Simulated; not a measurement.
Input and command of a plane-wave DFT calculation:

```yaml
crystal:
  lattice:
    - [-6.1124515294, 6.1237652335, -0.1014706213]
    - [-6.108327228, -0.0973463199, 6.1079303556]
    - [0.0841726543, 6.1064672665, 6.0947566901]
  atoms:
    - { symbol: Al, position: [0.9917861503, 0.9973418965, 0.9921996505] }
    - { symbol: Al, position: [0.9894698075, 0.5176700731, 0.0177951424] }
    - { symbol: Al, position: [0.4979460786, 0.4886470875, 0.0258678591] }
    - { symbol: Al, position: [0.0181469218, 0.4858464239, 0.4842907944] }
    - { symbol: P, position: [0.3723903862, 0.8774697295, 0.3652832062] }
    - { symbol: P, position: [0.8892211393, 0.3913874909, 0.3612391379] }
    - { symbol: P, position: [0.8908910959, 0.8617429319, 0.8866011464] }
    - { symbol: P, position: [0.3625312632, 0.3861327533, 0.3634188442] }
    - { symbol: Sb, position: [0.8810040461, 0.8599847862, 0.3624151466] }
    - { symbol: Sb, position: [0.36175776, 0.8582563247, 0.8845707922] }
    - { symbol: Sb, position: [0.8783389103, 0.3776386123, 0.8747680805] }
    - { symbol: Sb, position: [0.3639174057, 0.3875486258, 0.887064427] }
    - { symbol: Tl, position: [0.5190367152, 0.9901075263, 0.9993234723] }
    - { symbol: Tl, position: [0.0022281264, 0.0081950851, 0.501051618] }
    - { symbol: Tl, position: [0.4842592321, 0.0133176608, 0.4864430025] }
    - { symbol: Tl, position: [0.5071076921, 0.5101021473, 0.4842759171] }
  symmetry: { detect: false }
basis:
  ecutwfc: 420
kpoints:
  mp_grid: { grid: [3, 3, 3] }
hamiltonian:
  xc: pbe
scf:
  occupations: { method: gaussian, width: 0.1 }
  lower_state_search: "off"
output:
  forces: true
  stress: true
  eigenvalues: true
relax:
  adjacent_minimum: "off"
  f_tol: 0.04
  max_steps: 25
  cell: { stress_tol: 0.3 }
```

```bash
dft run input.yaml --threads 4 --pin off --max-ram 9216MiB --backend cpu --events-out ev --progress --plain --runs-dir out
```

Processor: Intel(R) Xeon(R) 6975P-C (Granite Rapids), 4 threads, on a host shared with other jobs.

**Question.** How long does it run, and how much memory does it take?

**Answer.** About 40 s on 4 threads of Intel(R) Xeon(R) 6975P-C (Granite Rapids), with other jobs on the host, peak memory 1.5 GiB. It solves 88 bands at 14 k points (the mesh reduced by symmetry) with about 9211 plane waves (on the last cell), in 27 SCF iterations over 4 ionic steps.
